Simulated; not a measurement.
An input:

```yaml
crystal:
  lattice:
    - [2.5965179, 0.0, 0.0]
    - [0.0, 2.5965179, 0.0]
    - [0.0, 0.0, 2.5965179]
  atoms:
    - { symbol: Os, position: [0.0, 0.0, 0.0] }
hamiltonian:
  xc: pbesol
  pseudopotentials:
    kind: paw
    paw:
      Os: "pseudopotentials/Os.paw"
basis:
  ecutwfc: 420
  fft_grid_basis: typed
kpoints:
  mp_grid: { grid: [14, 14, 14], shift: [0, 0, 0] }
magnetization:
  spin_polarized: false
scf:
  occupations: { method: fermi_dirac, width: 0.1 }
  lower_state_search: "off"
output:
  stress: true
```

and its output:

```
Warning: the record states the generating functional pbe (its physics header spells it `PBE`), which answers neither for hamiltonian.xc's functional nor for the pbesol family's — results may be inconsistent (PPs are generated against a specific XC)
Engine: dft, aarch64-unknown-linux-gnu
Pseudopotentials: kind: paw
Pseudopotential: Os, paw, valence charge 16, recommended cutoff 420 eV (normal) 
Functional definition: PBEsol
  exchange = pbesol_x
  correlation = pbesol_c
Crystal: 1 atoms, lattice volume = 17.505 Å³
Basis set: ecut = 420 eV, 341 PW (Γ)
Bands: 12, of which v1, the nominal top of the filled ones, is band 8 counted from 1 (7 counted from 0)
Symmetry: 48 space group operations
Space group: Pm-3m (ITA 221), of the structure as read, at distance tolerance 2.6e-5 Å
k-points: 120 of 2744
Non-local potential: Os, projectors of the file, l = 0: 3, l = 1: 2, l = 2: 2, l = 3: 1
PAW form: soft (Blöchl's): semilocal exchange-correlation on the pseudo side does not see the compensation charge
PAW frozen core: Os, regenerated for the run's functional, and the local potential with it (the file was generated under x = pbe(κ = 0.804, μ = 0.2195149727645171), c = pbe(β = 0.06672455060314922))
PAW one-centre angular grid: Os, 590 points (default); XC on 64 Gauss nodes
Initial density: superposition of atomic densities (neutral atoms: chi_scale 0, normalization atom), corrected by the library's trained network
Initial wavefunctions: pseudopotential atomic-orbital guess
Functional: x = pbesol(κ = 0.804, μ = 0.12345679012345678), c = pbesol(β = 0.046)
SCF iter   1: F=—  HF=-11249.356245 eV  |F-HF|=—  |Δ(HF+E_count)|=         —  Δρ=3.32e-3  dr2=6.88e-4  ethr=1.77e-3  ⟨swp⟩=5.0  Hψ=7363  notcnv=0
SCF iter   2: F=—  HF=-11249.356607 eV  |F-HF|=—  |Δ(HF+E_count)|=   3.62e-4  Δρ=1.98e-3  dr2=2.67e-4  ethr=4.30e-6  ⟨swp⟩=1.9  Hψ=2805  notcnv=0
SCF iter   3: F=—  HF=-11249.356893 eV  |F-HF|=—  |Δ(HF+E_count)|=   2.86e-4  Δρ=1.99e-4  dr2=5.38e-6  ethr=1.67e-6  ⟨swp⟩=2.0  Hψ=1606  notcnv=0
SCF iter   4: F=—  HF=-11249.356885 eV  |F-HF|=—  |Δ(HF+E_count)|=   7.87e-6  Δρ=8.20e-5  dr2=7.22e-7  ethr=3.36e-8  ⟨swp⟩=2.4  Hψ=2368  notcnv=0
iter 5 did not close the SCF: its close was put off for the readings that it lacked (scf_convergence_deferred on its scf_iter line)
SCF iter   5: F=-11249.356884 eV  HF=-11249.356884 eV  |F-HF|=1.14e-8  |Δ(HF+E_count)|=   2.05e-7  Δρ=1.59e-5  dr2=2.27e-8  ethr=4.51e-9  ⟨swp⟩=2.2  Hψ=1945  notcnv=0
SCF iter   6: F=-11249.356884 eV  HF=-11249.356884 eV  |F-HF|=2.22e-10  |Δ(HF+E_count)|=   4.39e-9  Δρ=3.38e-6  dr2=9.31e-10  ethr=1.42e-10  ⟨swp⟩=2.0  Hψ=4589  notcnv=0
SCF 1 converged in 6 iterations: F = -11249.356884 eV  dr2 = 9.31e-10
SCF converged after 6 iterations
Free energy (F): -11249.356884 eV
Harris-Foulkes:  -11249.356884 eV  (|F-HF|=2.22e-10)
Internal energy: -11249.300564 eV  (E = F + TS)
E sigma→0 (E₀):  -11249.328724 eV
Entropy (-TS):   -0.056321 eV (-56.321 meV/atom)
Fermi energy:    19.659180 eV
--- Per-component energies (eV) ---
  E_band       = -157.361120
  E_kinetic    = 559.995631
  E_local      = -1082.499501  (includes V_loc(G=0)·N_el)
  E_nonlocal   = 1.805003
  E_hartree    = 428.078078
  E_xc         = -262.980895
  E_vxc        = -280.787416  (∫ρ·V_xc dr)
  E_paw        = -8879.873234  (= ΣΔE_a)
  E_vpaw       = -212.030349  (= ΣTr[D̂ρ^β])
  E_aug_tail   = -0.000053  (compensation charges beyond the density's cutoff)
  E_ewald      = -2014.073526
  E_core_change = 0.247933  (= ΣΔE_core)
  E_smearing   = -0.056321  (= −TS)
  E_closure    = 0.000000  (closes the sum)
  Σ components = -11249.356884   (vs F -11249.356884, Δ=0.00e0)
--- Stress (GPa, compression-positive) ---
      -18.654465       0.000000       0.000000
        0.000000     -18.654465      -0.000000
        0.000000      -0.000000     -18.654465
  P = ⅓ Tr σ = -18.6545 GPa (-186.545 kbar)
```

The PBEsol equation of state behind this took 0.92 s of wall time on 2 threads of Arm Neoverse V1. The host was shared with other jobs. The program was a development build.
